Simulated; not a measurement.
# PW: from a trial structure to a relaxed crystal

These are results of DFT PBE, scalar-relativistic, plane waves, PAW, not measurements. Cutoff 420 eV, Γ-centred k mesh, Gaussian smearing, no spin polarisation in the final step.

PW was placed on the nickel arsenide structure type (P6_3/mmc, No. 194), with P in place of Ni, W in place of As, at a guessed volume.

```
CELL_PARAMETERS angstrom
3.54951 0.00000 0.00000
-1.77476 3.07397 0.00000
0.00000 0.00000 5.07073
ATOMIC_POSITIONS crystal
P 0.00000 0.00000 0.00000
P 0.00000 0.00000 0.50000
W 0.33333 0.66667 0.25000
W 0.66667 0.33333 0.75000
```

Steps on the 6×6×4 mesh (4 atoms). 12 of 16 steps are shown, and the free energy counts from the last. Trial steps that were taken back and renewals of the plane-wave basis can be among the rows.

| step | ΔF (meV/atom) | V (Å³/atom) | P (GPa) |
| --- | --- | --- | --- |
| 1 | 488.2 | 13.83 | 23.21 |
| 2 | 383.5 | 15.12 | 0.37 |
| 4 | 247.2 | 15.19 | -1.11 |
| 5 | 193.6 | 15.01 | 0.86 |
| 6 | 140.4 | 14.91 | 0.98 |
| 8 | 83.8 | 14.55 | -0.18 |
| 9 | 83.0 | 14.59 | -0.03 |
| 11 | 8.1 | 14.76 | -0.87 |
| 12 | 4.3 | 14.40 | 2.39 |
| 13 | 0.6 | 14.64 | -0.21 |
| 15 | 0.1 | 14.60 | -0.01 |
| 16 | 0.0 | 14.60 | 0.00 |

A final relaxation ran on a 15×15×6 mesh. The relaxed crystal, P6_3/mmc (No. 194):

```cif
data_structure
_symmetry_space_group_name_H-M 'P6_3/mmc'
_symmetry_Int_Tables_number 194
_cell_length_a 3.0559
_cell_length_b 3.0559
_cell_length_c 7.2095
_cell_angle_alpha 90.000
_cell_angle_beta 90.000
_cell_angle_gamma 120.000
_cell_volume 58.31
loop_
_atom_site_label
_atom_site_type_symbol
_atom_site_symmetry_multiplicity
_atom_site_Wyckoff_symbol
_atom_site_fract_x
_atom_site_fract_y
_atom_site_fract_z
_atom_site_occupancy
P1 P 2 a 0.00000 0.00000 0.00000 1
W1 W 2 c 0.33333 0.66667 0.25000 1
```

* Volume per atom: 14.58 Å³
* Density: 12.24 g/cm³
* Energy over the elements: 0.02 eV/atom
* Gap on the 15×15×6 mesh: 0 eV (a metal)

The zero of energy is the elements' standard structures at the same level; no fitted shifts are applied.

The final run used a 15×15×6 mesh on its 4-atom cell and 0.10 eV smearing. For metals, differences of a few meV/atom aren't resolved. Spin–orbit coupling is left out.

Symmetry constrained the relaxation, so the result can be a saddle point.

Cost: 5 timed runs behind this took 1.3 to 28 s of wall time each (median 5.6 s), on one thread (processor not recorded). Of these: PBE single point, 1.3 s; PBE cell relaxation (2 runs), 16 to 28 s each. The times give a sense of scale, and aren't a controlled comparison. The program was a development build.
